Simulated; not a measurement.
This trial cell of Zn3CdSe4 was written down by chemical analogy (I-42m, No. 121). Its size is a guess.

```cif
data_structure
_symmetry_space_group_name_H-M 'P 1'
_symmetry_Int_Tables_number 1
_cell_length_a 7.0423
_cell_length_b 7.0423
_cell_length_c 7.0423
_cell_angle_alpha 131.810
_cell_angle_beta 131.810
_cell_angle_gamma 70.529
_cell_volume 190.11
loop_
_atom_site_label
_atom_site_type_symbol
_atom_site_fract_x
_atom_site_fract_y
_atom_site_fract_z
_atom_site_occupancy
Zn1 Zn 0.25000 0.75000 0.50000 1
Zn2 Zn 0.75000 0.25000 0.50000 1
Zn3 Zn 0.50000 0.50000 0.00000 1
Cd1 Cd 0.00000 0.00000 0.00000 1
Se1 Se 0.39000 0.87000 0.00000 1
Se2 Se 0.87000 0.39000 0.00000 1
Se3 Se 0.13000 0.13000 0.52000 1
Se4 Se 0.61000 0.61000 0.48000 1
```

The calculation used DFT PBE, scalar-relativistic, plane waves, PAW. Cutoff 420 eV, Gaussian smearing, Γ-centred meshes. Cell and atoms relax first on a coarse mesh, the cell is then made exact in the group found at 0.06 to 0.08 Å, and last on a converged mesh; the steps can't lower the symmetry of their start. No spin polarisation.

A guess keeps its type if space group and coordination stay and the shape of the cell changes little (axis ratios within about 15 %, angles within 6°); the volume may change.

Q: Will the relaxed cell still be of the starting type?

A: It keeps its type. The symmetry stays I-42m (No. 121). The volume per atom grows by 5.0 %, from 23.8 to 25.0 Å³. The shortest distance goes from 2.46 Å (Zn–Se) to 2.48 Å (Zn–Se). The ratio c/a of the conventional cell changes by a factor of 1.00. Counting neighbours within 15 % of an atom's shortest distance, the start has Cd 4, Se 4, Zn 4 and the end Cd 4, Se 4, Zn 4.

The last run used an 8×8×8 mesh for its 8-atom cell and Gaussian smearing of 0.02 eV. A later test with randomly moved atoms came back to the same energy, though modes that don't fit the test's cell weren't probed.

Run times: of two of the runs behind this (PBE cell relaxation; inputs of 8 atoms), the shorter needed 23 s of wall time and the longer 2.5 min, on one thread of Intel Xeon 6975P-C (Granite Rapids). Launch command: `dft run input.yaml --threads 1 --pin off --max-ram 2560MiB --backend cpu --events-out ev --progress --plain --runs-dir out`. The hosts were shared, and the program was a development build.
